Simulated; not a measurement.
# InAs: the cell at several levels of theory

An exercise on one series of results from a longer session: the logs are not shown, and one member is left open.

Code: an electronic-structure code. PAW datasets, plane waves, zero pressure. No spin polarisation and no zero-point or thermal motion; the cell was built from a prototype and may be hypothetical.

### The cell

The sheet's in-plane cell has a = 4.195 Å, b = 4.195 Å (γ = 120.0°), and its outermost atoms lie 0.40 Å apart along the normal. Around In lie 3 As at 2.45 Å; around As lie 3 In at 2.45 Å.

Structure file:

```
In As
1.0
     4.19481    0.00000    0.00000
    -2.09741    3.63281    0.00000
     0.00000    0.00000   16.00000
In As
1 1
Direct
  0.33333 0.66667 0.50000
  0.66667 0.33333 0.52500
```
The sheet repeats along a and b alone.

The first run:

File input.yaml:

```yaml
crystal:
  lattice:
    - [4.1948133209, 0.0, 0.0]
    - [-2.0974066604, 3.6328149, 0.0]
    - [0.0, 0.0, 16.0]
  atoms:
    - { symbol: In, position: [0.3333333333, 0.6666666667, 0.5] }
    - { symbol: As, position: [0.6666666667, 0.3333333333, 0.525] }
  periodic: [true, true, false]
kpoints:
  mp_grid: { grid: [6, 6, 1] }
hamiltonian:
  xc: pbe
scf:
  occupations: { method: fermi_dirac, width: 0.02 }
relax:
  f_tol: 0.005
  cell: {}
```

Among the steps run: Relaxing with PBE; r2SCAN: cell and atoms; Relaxation with PBEsol; Relaxation with LDA; Relaxing with HSE06.

One table of the session follows, with a row left open; its other results are not shown here.

```
 level  a (Å)  area (Å²/atom)
   PBE  4.359           8.228
r2SCAN  4.316           8.064
PBEsol  4.297           7.994
   LDA  4.255           7.841
 HSE06      ?               ?
```

**Question.** Estimate the row for HSE06.

The run gave: a (Å): 4.317; area (Å²/atom): 8.072. In the column «a (Å)» it lies between r2SCAN (4.316) and PBE (4.359).

From the start to the first minimum the area moved by +8.0 %. LDA gives the smallest cell and PBE the largest; they differ by 4.9 % in area, a mean of 2.4 % in length.

Limits of these values: Warnings in the runs' records: band table not solved further, slab cell height set, xc potential rough in thin density.

Wall times with 2 atoms in the input: r2SCAN relaxation, 29 s; LDA relaxation, 31 s; PBEsol relaxation, 33 s; PBE relaxation, 39 s; HSE06 relaxation, 55 s. They ran on one NVIDIA H100 GPU, with 2 threads of AMD EPYC 7R13 (Zen 3). The times give a sense of scale, and aren't a controlled comparison. The hosts were shared, and the program was a development build.
